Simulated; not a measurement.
# BeTe5: competing structures

Level of theory: DFT PBE, scalar-relativistic, plane waves, PAW. Settings: cutoff 420 eV, Γ-centred meshes spaced at most about 0.3 Å⁻¹, and about 0.25 Å⁻¹ or finer for metals (2π included), Gaussian smearing. No spin polarisation.

Formation energies are uncorrected and refer to the elements' standard structures at the same level.

These are static total energies at zero pressure. The comparison covers the computed candidates alone. No dispersion correction is applied, so the spacing and binding between layers, chains or molecules are poorly described (P4/mmm, P-3m1), and this can change margins and order among such cells. Spin–orbit coupling, which can matter for Te, is left out. Be atoms have no neighbour within bonding distance in P6/mmm, so such a cell has in effect fallen apart. The reference form of Te is held partly by dispersion forces, which this level lacks.

Invented guesses were relaxed alike, and ends that match in structure were merged. ΔE counts from the first row. Coordination counts Te atoms around Be (those within 1.25 times the shortest such distance or 1.15 times the sum of covalent radii, 1.27 where that leaves under three; the shortest distance is added where it exceeds 1.18 times the sum of covalent radii). The ends were matched against large subsets of the Crystallography Open Database and the Materials Project, so a missing match doesn't prove that a structure is unreported.

```tsv
#	reached from	type and space group	atoms	Å³/atom	coordination	ΔE (meV/atom)	gap on mesh (eV)	in databases
1	Mg5Ag type (P-62m)	P-62m (No. 189)	6	28.2	Be 6	0	0.00	no match
2	Hf5Pb type (P4/mmm)	P4/mmm (No. 123)	6	26.3	Be 8 from 2.9 Å	143	0.00	no match
3	random cell	P-3m1 (No. 164)	6	39.9	Be 6 from 3.2 Å	346	0.00	no match
4	random cell	F-43m (No. 216)	6	40.2	Be 4	420	0.00	no match
5	TbNi5 type (P6/mmm)	P6/mmm (No. 191)	6	33.7	Be 18 from 4.0 Å	546	0.00	no match
```

The lowest: Space group P-62m (No. 189), hexagonal, a = 7.218 Å, c = 3.748 Å. Be is surrounded by 6 Te at 2.64 Å, 2 Be at 3.75 Å and 6 Te at 4.17 Å; Te on a site of symmetry -6 is surrounded by 6 Te at 3.30 Å, 2 Te at 3.75 Å, 3 Te at 4.17 Å and 3 Be at 4.17 Å; Te on a site of symmetry m2m is surrounded by 2 Be at 2.64 Å and 6 Te at 3.22–3.30 Å. Its energy over the elements is +0.26 eV/atom. A positive value: parting into the elements would lower its energy. An observed structure of this formula, if there is one, may be missing.

```
Be Te
1.0
     7.21818    0.00000    0.00000
    -3.60909    6.25113    0.00000
     0.00000    0.00000    3.74767
Be Te
1 5
Direct
  0.00000 0.00000 0.00000
  0.66667 0.33333 0.00000
  0.25788 0.00000 0.50000
  0.74212 0.74212 0.50000
  0.00000 0.25788 0.50000
  0.33333 0.66667 0.00000
```

The second: Space group P4/mmm (No. 123), tetragonal, a = 3.534 Å, c = 12.615 Å. Around Be lie 8 Te at 2.87 Å, 4 Be at 3.53 Å and 2 Te at 4.20 Å; Te on a site of symmetry 4mm is surrounded by 4 Te at 3.27 Å, 4 Te at 3.53 Å, 4 Te at 3.74 Å, 1 Be at 4.20 Å and 1 Te at 4.22 Å; around Te on a second site of symmetry 4mm lie 1 Te at 2.83 Å, 4 Be at 2.87 Å, 4 Te at 3.53 Å and 4 Te at 3.74 Å; around Te on a site of symmetry 4/mmm lie 8 Te at 3.27 Å and 4 Te at 3.53 Å. Counting Te atoms around Be, the first has Be 6 and the second has Be 8 from 2.9 Å. The second holds Te–Te pairs (shortest 2.83 Å); in the first the shortest Te–Te distance is 3.22 Å, near bonding range too. Cells relaxed within their symmetry can be saddle points.

```yaml
crystal:
  lattice:
    - [3.53426, 0.00000, 0.00000]
    - [0.00000, 3.53426, 0.00000]
    - [0.00000, 0.00000, 12.61486]
  atoms:
    - { symbol: Be, position: [0.50000, 0.50000, 0.00000] }
    - { symbol: Te, position: [0.50000, 0.50000, 0.33273] }
    - { symbol: Te, position: [0.50000, 0.50000, 0.66727] }
    - { symbol: Te, position: [0.00000, 0.00000, 0.11205] }
    - { symbol: Te, position: [0.00000, 0.00000, 0.88796] }
    - { symbol: Te, position: [0.00000, 0.00000, 0.50000] }
```

Some types were kept out of the candidates beforehand, so the set may lack a known form.
